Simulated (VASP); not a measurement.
# LiH: vacancy energy by DFT and by machine-learned force fields

LiH, defect, 62 atoms in the cell. PBE, vacancy by machine-learned force field beside DFT; PAW potentials Li, H (PBE set).

Atoms in the training cell: 64; Temperature the field is meant for (K): 500; Atoms removed: Li, H.

## Input

INCAR.step1:
```
SYSTEM = LiH
PREC = Normal ; ENCUT = 330
EDIFF = 1E-7 ; ISMEAR = 0
SIGMA = 0.05 ; ALGO = Normal
LREAL = Auto ; LASPH = .TRUE.
NELM = 80 ; NELMIN = 4
LWAVE = .FALSE. ; LCHARG = .FALSE.
GGA = PE ; KPAR = 4
NCORE = 2 ; IBRION = 2
ISIF = 3 ; NSW = 40
EDIFFG = -0.005
```

INCAR.step2, as INCAR.step1 but for:
```
- EDIFF = 1E-7
- IBRION = 2
- ISIF = 3
- NSW = 40
- EDIFFG = -0.005
+ EDIFF = 1E-6
+ ISYM = 0
```

INCAR.step3, as INCAR.step2 but for:
```
+ IBRION = 2
+ ISIF = 2
+ NSW = 60
+ EDIFFG = -0.02
```

INCAR.step4:
```
SYSTEM = LiH
ML_LMLFF = .TRUE. ; ML_MODE = run
LWAVE = .FALSE. ; LCHARG = .FALSE.
IBRION = -1 ; NSW = 0
ISYM = 0
```

INCAR.step5, as INCAR.step4 but for:
```
- IBRION = -1
- NSW = 0
+ IBRION = 2
+ ISIF = 2
+ NSW = 400
+ EDIFFG = -0.01
+ ML_IERR = 1
```

INCAR.step6:
```
SYSTEM = LiH
PREC = Normal ; ENCUT = 330
EDIFF = 1E-6 ; ISMEAR = 0
SIGMA = 0.05 ; ALGO = Normal
LREAL = Auto ; LASPH = .TRUE.
NELM = 80 ; NELMIN = 4
LWAVE = .FALSE. ; LCHARG = .FALSE.
GGA = PE ; KPAR = 4
NCORE = 2 ; IBRION = 0
NSW = 2000 ; POTIM = 0.5
TEBEG = 250 ; TEEND = 650
ISYM = 0 ; MDALGO = 3
LANGEVIN_GAMMA = 10 10 ; ISIF = 2
RANDOM_SEED = 66449 0 0 ; ML_LMLFF = .TRUE.
ML_MODE = train ; NWRITE = 0
ML_MCONF = 900 ; ML_MB = 1600
ML_ICRITERIA = 0 ; ML_CTIFOR = 0.02
```

INCAR.step7:
```
SYSTEM = LiH
ML_LMLFF = .TRUE. ; ML_MODE = refit
LWAVE = .FALSE. ; LCHARG = .FALSE.
```

KPOINTS.step1:
```
k-points
0
Monkhorst-Pack
  2 2 2
```

KPOINTS.step4:
```
k-points
0
Gamma
  1 1 1
```

POSCAR.step1:
```
LiH
1.0
    8.1470000000      0.0000000000      0.0000000000
    0.0000000000      8.1470000000      0.0000000000
    0.0000000000      0.0000000000      8.1470000000
Li H
31 31
Direct
    0.7500000000      0.2500000000      0.0000000000
    0.7500000000      0.0000000000      0.2500000000
    0.0000000000      0.0000000000      0.0000000000
    0.2500000000      0.2500000000      0.0000000000
    0.5000000000      0.5000000000      0.0000000000
    0.7500000000      0.7500000000      0.0000000000
    0.2500000000      0.0000000000      0.2500000000
    0.5000000000      0.2500000000      0.2500000000
    0.7500000000      0.5000000000      0.2500000000
    0.5000000000      0.0000000000      0.5000000000
    0.7500000000      0.2500000000      0.5000000000
    0.7500000000      0.0000000000      0.7500000000
    0.0000000000      0.5000000000      0.0000000000
    0.2500000000      0.7500000000      0.0000000000
    0.0000000000      0.2500000000      0.2500000000
    0.2500000000      0.5000000000      0.2500000000
    0.5000000000      0.7500000000      0.2500000000
    0.0000000000      0.0000000000      0.5000000000
    0.2500000000      0.2500000000      0.5000000000
    0.5000000000      0.5000000000      0.5000000000
    0.7500000000      0.7500000000      0.5000000000
    0.2500000000      0.0000000000      0.7500000000
    0.5000000000      0.2500000000      0.7500000000
    0.7500000000      0.5000000000      0.7500000000
    0.0000000000      0.7500000000      0.2500000000
    0.0000000000      0.5000000000      0.5000000000
    0.2500000000      0.7500000000      0.5000000000
    0.0000000000      0.2500000000      0.7500000000
    0.2500000000      0.5000000000      0.7500000000
    0.5000000000      0.7500000000      0.7500000000
    0.0000000000      0.7500000000      0.7500000000
    0.0000000000      0.5000000000      0.2500000000
    0.0000000000      0.2500000000      0.5000000000
    0.2500000000      0.2500000000      0.2500000000
    0.5000000000      0.5000000000      0.2500000000
    0.7500000000      0.7500000000      0.2500000000
    0.0000000000      0.0000000000      0.2500000000
    0.5000000000      0.2500000000      0.5000000000
    0.7500000000      0.5000000000      0.5000000000
    0.0000000000      0.7500000000      0.5000000000
    0.7500000000      0.2500000000      0.7500000000
    0.0000000000      0.5000000000      0.7500000000
    0.0000000000      0.2500000000      0.0000000000
    0.2500000000      0.7500000000      0.2500000000
    0.5000000000      0.0000000000      0.2500000000
    0.2500000000      0.5000000000      0.5000000000
    0.5000000000      0.7500000000      0.5000000000
    0.7500000000      0.0000000000      0.5000000000
    0.2500000000      0.2500000000      0.7500000000
    0.5000000000      0.5000000000      0.7500000000
    0.7500000000      0.7500000000      0.7500000000
    0.0000000000      0.0000000000      0.7500000000
    0.5000000000      0.2500000000      0.0000000000
    0.7500000000      0.5000000000      0.0000000000
    0.0000000000      0.7500000000      0.0000000000
    0.2500000000      0.0000000000      0.5000000000
    0.2500000000      0.7500000000      0.7500000000
    0.5000000000      0.0000000000      0.7500000000
    0.2500000000      0.5000000000      0.0000000000
    0.5000000000      0.7500000000      0.0000000000
    0.7500000000      0.0000000000      0.0000000000
    0.2500000000      0.0000000000      0.0000000000
```

POSCAR.step2:
```
LiH
1.0
    8.1470000000      0.0000000000      0.0000000000
    0.0000000000      8.1470000000      0.0000000000
    0.0000000000      0.0000000000      8.1470000000
Li H
32 32
Direct
    0.5000000000      0.0000000000      0.0000000000
    0.7500000000      0.2500000000      0.0000000000
    0.7500000000      0.0000000000      0.2500000000
    0.0000000000      0.0000000000      0.0000000000
    0.2500000000      0.2500000000      0.0000000000
    0.5000000000      0.5000000000      0.0000000000
    0.7500000000      0.7500000000      0.0000000000
    0.2500000000      0.0000000000      0.2500000000
    0.5000000000      0.2500000000      0.2500000000
    0.7500000000      0.5000000000      0.2500000000
    0.5000000000      0.0000000000      0.5000000000
    0.7500000000      0.2500000000      0.5000000000
    0.7500000000      0.0000000000      0.7500000000
    0.0000000000      0.5000000000      0.0000000000
    0.2500000000      0.7500000000      0.0000000000
    0.0000000000      0.2500000000      0.2500000000
    0.2500000000      0.5000000000      0.2500000000
    0.5000000000      0.7500000000      0.2500000000
    0.0000000000      0.0000000000      0.5000000000
    0.2500000000      0.2500000000      0.5000000000
    0.5000000000      0.5000000000      0.5000000000
    0.7500000000      0.7500000000      0.5000000000
    0.2500000000      0.0000000000      0.7500000000
    0.5000000000      0.2500000000      0.7500000000
    0.7500000000      0.5000000000      0.7500000000
    0.0000000000      0.7500000000      0.2500000000
    0.0000000000      0.5000000000      0.5000000000
    0.2500000000      0.7500000000      0.5000000000
    0.0000000000      0.2500000000      0.7500000000
    0.2500000000      0.5000000000      0.7500000000
    0.5000000000      0.7500000000      0.7500000000
    0.0000000000      0.7500000000      0.7500000000
    0.7500000000      0.2500000000      0.2500000000
    0.0000000000      0.5000000000      0.2500000000
    0.0000000000      0.2500000000      0.5000000000
    0.2500000000      0.2500000000      0.2500000000
    0.5000000000      0.5000000000      0.2500000000
    0.7500000000      0.7500000000      0.2500000000
    0.0000000000      0.0000000000      0.2500000000
    0.5000000000      0.2500000000      0.5000000000
    0.7500000000      0.5000000000      0.5000000000
    0.0000000000      0.7500000000      0.5000000000
    0.7500000000      0.2500000000      0.7500000000
    0.0000000000      0.5000000000      0.7500000000
    0.0000000000      0.2500000000      0.0000000000
    0.2500000000      0.7500000000      0.2500000000
    0.5000000000      0.0000000000      0.2500000000
    0.2500000000      0.5000000000      0.5000000000
    0.5000000000      0.7500000000      0.5000000000
    0.7500000000      0.0000000000      0.5000000000
    0.2500000000      0.2500000000      0.7500000000
    0.5000000000      0.5000000000      0.7500000000
    0.7500000000      0.7500000000      0.7500000000
    0.0000000000      0.0000000000      0.7500000000
    0.5000000000      0.2500000000      0.0000000000
    0.7500000000      0.5000000000      0.0000000000
    0.0000000000      0.7500000000      0.0000000000
    0.2500000000      0.0000000000      0.5000000000
    0.2500000000      0.7500000000      0.7500000000
    0.5000000000      0.0000000000      0.7500000000
    0.2500000000      0.5000000000      0.0000000000
    0.5000000000      0.7500000000      0.0000000000
    0.7500000000      0.0000000000      0.0000000000
    0.2500000000      0.0000000000      0.0000000000
```

POSCAR.step6:
```
LiH
1.0
    8.147000000000      0.000000000000      0.000000000000
    0.000000000000      8.147000000000      0.000000000000
    0.000000000000      0.000000000000      8.147000000000
Li H
31 31
Direct
    0.743513603012      0.243513601660      0.977387104388
    0.743513594889      0.977387055774      0.243513605712
    0.998738253010      0.001125606620      0.001125597214
    0.256209860987      0.243810372330      0.995873517989
    0.501125602996      0.498738249929      0.001125601743
    0.743810369300      0.756209857206      0.995873518799
    0.256209812985      0.995873436068      0.243810444231
    0.477387039134      0.243513586556      0.243513603670
    0.748097975691      0.525774967509      0.248097990515
    0.501125634584      0.001125641688      0.498738196054
    0.748097923769      0.248097913858      0.525775047665
    0.743810389154      0.995873440657      0.756210137440
    0.999094552339      0.499094544223      0.000931921275
    0.255972712874      0.755972716638      0.998602637387
    0.025774974245      0.248097972447      0.248097990948
    0.252229000494      0.504038628736      0.248382424286
    0.495873435285      0.756209807301      0.243810434466
    0.999094510750      0.000931929148      0.499094544028
    0.252229034007      0.248382493667      0.504038578502
    0.500931924728      0.499094513436      0.499094552769
    0.748382492020      0.752229025507      0.504038569902
    0.255972623012      0.998602872377      0.755972495920
    0.495873431937      0.243810383166      0.756210131571
    0.748382487955      0.504038588494      0.752228966254
    0.004038619904      0.752229004131      0.248382425932
    0.999029289221      0.499029281591      0.499029286392
    0.251711419057      0.751711417263      0.501399227046
    0.004038591985      0.248382486523      0.752228973364
    0.251711421881      0.501399287831      0.751711360712
    0.498602870036      0.755972619375      0.755972494784
    0.001399297273      0.751711430414      0.751711368018
    0.994772023165      0.494772007356      0.250878366328
    0.994772009129      0.250878333744      0.494771997678
    0.251190797445      0.250135341278      0.250135333186
    0.505282581389      0.494918339223      0.252650478820
    0.750135360329      0.751190791460      0.250135345166
    0.994918339443      0.005282585281      0.252650494689
    0.505282584024      0.252650497495      0.494918261452
    0.750878327385      0.494772001426      0.494772010205
    0.998620879995      0.748908420827      0.498620899539
    0.750135352432      0.250135339127      0.751190842236
    0.998620879072      0.498620869083      0.748908444147
    0.994918321122      0.252650496324      0.005282596275
    0.250204181957      0.750204172524      0.249858536615
    0.505149906637      0.005149917078      0.265328263492
    0.248908418788      0.498620870717      0.498620899930
    0.501366549163      0.747332875733      0.498076707745
    0.752650518136      0.005282608558      0.494918263827
    0.250204183418      0.249858522670      0.750204175408
    0.501366555974      0.498076675106      0.747332901106
    0.749858496078      0.750204191256      0.750204187667
    0.998076682045      0.001366563940      0.747332916885
    0.505149918830      0.265328295875      0.005149914959
    0.752650490325      0.494918318340      0.005282608926
    0.998076693787      0.747332929198      0.001366582675
    0.247332888684      0.001366559937      0.498076697057
    0.250107170124      0.750107169243      0.750107148206
    0.501373611166      0.001373630571      0.731978666264
    0.247332921645      0.498076682819      0.001366586740
    0.501373626261      0.731978692513      0.001373607358
    0.765328299330      0.005149937330      0.005149913958
    0.231978684205      0.001373631845      0.001373602488
```

POSCAR.step10:
```
LiH
1.0
   16.2940000000      0.0000000000      0.0000000000
    0.0000000000     16.2940000000      0.0000000000
    0.0000000000      0.0000000000     16.2940000000
Li H
256 256
Direct
    0.2500000000      0.0000000000      0.0000000000
    0.2500000000      0.0000000000      0.5000000000
    0.2500000000      0.5000000000      0.0000000000
    0.2500000000      0.5000000000      0.5000000000
    0.7500000000      0.0000000000      0.0000000000
    0.7500000000      0.0000000000      0.5000000000
    0.7500000000      0.5000000000      0.0000000000
    0.7500000000      0.5000000000      0.5000000000
    0.3750000000      0.1250000000      0.0000000000
    0.3750000000      0.1250000000      0.5000000000
    0.3750000000      0.6250000000      0.0000000000
    0.3750000000      0.6250000000      0.5000000000
    0.8750000000      0.1250000000      0.0000000000
    0.8750000000      0.1250000000      0.5000000000
    0.8750000000      0.6250000000      0.0000000000
    0.8750000000      0.6250000000      0.5000000000
    0.3750000000      0.0000000000      0.1250000000
    0.3750000000      0.0000000000      0.6250000000
    0.3750000000      0.5000000000      0.1250000000
    0.3750000000      0.5000000000      0.6250000000
    0.8750000000      0.0000000000      0.1250000000
    0.8750000000      0.0000000000      0.6250000000
    0.8750000000      0.5000000000      0.1250000000
    0.8750000000      0.5000000000      0.6250000000
    0.0000000000      0.0000000000      0.0000000000
    0.0000000000      0.0000000000      0.5000000000
    0.0000000000      0.5000000000      0.0000000000
    0.0000000000      0.5000000000      0.5000000000
    0.5000000000      0.0000000000      0.0000000000
    0.5000000000      0.0000000000      0.5000000000
    0.5000000000      0.5000000000      0.0000000000
    0.5000000000      0.5000000000      0.5000000000
    0.1250000000      0.1250000000      0.0000000000
    0.1250000000      0.1250000000      0.5000000000
    0.1250000000      0.6250000000      0.0000000000
    0.1250000000      0.6250000000      0.5000000000
    0.6250000000      0.1250000000      0.0000000000
    0.6250000000      0.1250000000      0.5000000000
    0.6250000000      0.6250000000      0.0000000000
    0.6250000000      0.6250000000      0.5000000000
    0.2500000000      0.2500000000      0.0000000000
    0.2500000000      0.2500000000      0.5000000000
    0.2500000000      0.7500000000      0.0000000000
    0.2500000000      0.7500000000      0.5000000000
    0.7500000000      0.2500000000      0.0000000000
    0.7500000000      0.2500000000      0.5000000000
    0.7500000000      0.7500000000      0.0000000000
    0.7500000000      0.7500000000      0.5000000000
    0.3750000000      0.3750000000      0.0000000000
    0.3750000000      0.3750000000      0.5000000000
    0.3750000000      0.8750000000      0.0000000000
    0.3750000000      0.8750000000      0.5000000000
    0.8750000000      0.3750000000      0.0000000000
    0.8750000000      0.3750000000      0.5000000000
    0.8750000000      0.8750000000      0.0000000000
    0.8750000000      0.8750000000      0.5000000000
    0.1250000000      0.0000000000      0.1250000000
    0.1250000000      0.0000000000      0.6250000000
    0.1250000000      0.5000000000      0.1250000000
    0.1250000000      0.5000000000      0.6250000000
    0.6250000000      0.0000000000      0.1250000000
    0.6250000000      0.0000000000      0.6250000000
    0.6250000000      0.5000000000      0.1250000000
    0.6250000000      0.5000000000      0.6250000000
    0.2500000000      0.1250000000      0.1250000000
    0.2500000000      0.1250000000      0.6250000000
    0.2500000000      0.6250000000      0.1250000000
    0.2500000000      0.6250000000      0.6250000000
    0.7500000000      0.1250000000      0.1250000000
[... 391 lines left out ...]
    0.6250000000      0.0000000000      0.2500000000
    0.6250000000      0.0000000000      0.7500000000
    0.6250000000      0.5000000000      0.2500000000
    0.6250000000      0.5000000000      0.7500000000
    0.1250000000      0.3750000000      0.3750000000
    0.1250000000      0.3750000000      0.8750000000
    0.1250000000      0.8750000000      0.3750000000
    0.1250000000      0.8750000000      0.8750000000
    0.6250000000      0.3750000000      0.3750000000
    0.6250000000      0.3750000000      0.8750000000
    0.6250000000      0.8750000000      0.3750000000
    0.6250000000      0.8750000000      0.8750000000
    0.2500000000      0.0000000000      0.3750000000
    0.2500000000      0.0000000000      0.8750000000
    0.2500000000      0.5000000000      0.3750000000
    0.2500000000      0.5000000000      0.8750000000
    0.7500000000      0.0000000000      0.3750000000
    0.7500000000      0.0000000000      0.8750000000
    0.7500000000      0.5000000000      0.3750000000
    0.7500000000      0.5000000000      0.8750000000
    0.1250000000      0.2500000000      0.0000000000
    0.1250000000      0.2500000000      0.5000000000
    0.1250000000      0.7500000000      0.0000000000
    0.1250000000      0.7500000000      0.5000000000
    0.6250000000      0.2500000000      0.0000000000
    0.6250000000      0.2500000000      0.5000000000
    0.6250000000      0.7500000000      0.0000000000
    0.6250000000      0.7500000000      0.5000000000
    0.2500000000      0.3750000000      0.0000000000
    0.2500000000      0.3750000000      0.5000000000
    0.2500000000      0.8750000000      0.0000000000
    0.2500000000      0.8750000000      0.5000000000
    0.7500000000      0.3750000000      0.0000000000
    0.7500000000      0.3750000000      0.5000000000
    0.7500000000      0.8750000000      0.0000000000
    0.7500000000      0.8750000000      0.5000000000
    0.3750000000      0.0000000000      0.0000000000
    0.3750000000      0.0000000000      0.5000000000
    0.3750000000      0.5000000000      0.0000000000
    0.3750000000      0.5000000000      0.5000000000
    0.8750000000      0.0000000000      0.0000000000
    0.8750000000      0.0000000000      0.5000000000
    0.8750000000      0.5000000000      0.0000000000
    0.8750000000      0.5000000000      0.5000000000
    0.1250000000      0.0000000000      0.0000000000
    0.1250000000      0.0000000000      0.5000000000
    0.1250000000      0.5000000000      0.0000000000
    0.1250000000      0.5000000000      0.5000000000
    0.6250000000      0.0000000000      0.0000000000
    0.6250000000      0.0000000000      0.5000000000
    0.6250000000      0.5000000000      0.0000000000
    0.6250000000      0.5000000000      0.5000000000
```

1 further input file isn't shown.

Commands (each step's output is kept before the next begins):
```
cat potpaw_PBE.64/Li/POTCAR potpaw_PBE.64/H/POTCAR > POTCAR
cp INCAR.step1 INCAR
cp KPOINTS.step1 KPOINTS
cp POSCAR.step1 POSCAR
mpirun -np 8 vasp_std > vasp.out
cp INCAR.step2 INCAR
cp POSCAR.step2 POSCAR
mpirun -np 8 vasp_std > vasp.out
cp INCAR.step3 INCAR
cp POSCAR.step1 POSCAR
mpirun -np 8 vasp_std > vasp.out
cp ../ML_FF.fit ML_FF
cp INCAR.step4 INCAR
cp KPOINTS.step4 KPOINTS
cp POSCAR.step2 POSCAR
mpirun -np 8 vasp_gam > vasp.out
cp INCAR.step5 INCAR
cp POSCAR.step1 POSCAR
mpirun -np 8 vasp_gam > vasp.out
cp ../ML_AB.train ML_AB
rm ML_FF
cp INCAR.step6 INCAR
cp KPOINTS.step1 KPOINTS
cp POSCAR.step6 POSCAR
mpirun -np 8 vasp_std > vasp.out
cp ML_ABN ML_AB
cp INCAR.step7 INCAR
cp KPOINTS.step4 KPOINTS
cp POSCAR.step1 POSCAR
mpirun -np 8 vasp_gam > vasp.out
cp ML_FFN ML_FF
cp INCAR.step4 INCAR
cp POSCAR.step2 POSCAR
mpirun -np 8 vasp_gam > vasp.out
cp INCAR.step5 INCAR
cp POSCAR.step1 POSCAR
mpirun -np 8 vasp_gam > vasp.out
cp INCAR.step4 INCAR
cp POSCAR.step10 POSCAR
mpirun -np 8 vasp_gam > vasp.out
cp INCAR.step5 INCAR
cp POSCAR.step11 POSCAR
mpirun -np 8 vasp_gam > vasp.out
```

## Result

- Vacancy energy, DFT (eV): 1.57
- Field trained on the bulk alone (eV): 1.17
- Field trained on with the vacancy (eV): 1.17

Energy to make the vacancy (eV):

| Method | Energy | Sites in the cell | Largest spilling factor |
|---|---|---|---|
| DFT | 1.567 | 64 |  |
| Field trained on the bulk alone | 1.171 | 64 | 0.000 |
| Field trained on with the vacancy | 1.172 | 64 | 0.000 |
| The same field, larger cell | 1.156 | 512 | 0.000 |

Step 1 relaxes a cell; steps 2 and 3 are DFT without and with the vacancy, 4 and 5 the same on the bulk's field, 6 and 7 train on with the vacancy and refit, 8 and 9 use that field, and 10 and 11 a larger cell.

Training on with the vacancy ran 2001 MD steps, 1 of them with a DFT calculation, so the field learned next to nothing of the vacancy.

More than one atom is removed, so that the rest keeps its composition.

Limits: The energies are those of the given lattice; the cell that step 1 relaxes isn't used.

VASP 6.6.1 took 513 s on 8 cores (Intel Xeon 6975P-C (Granite Rapids)), a shared host.
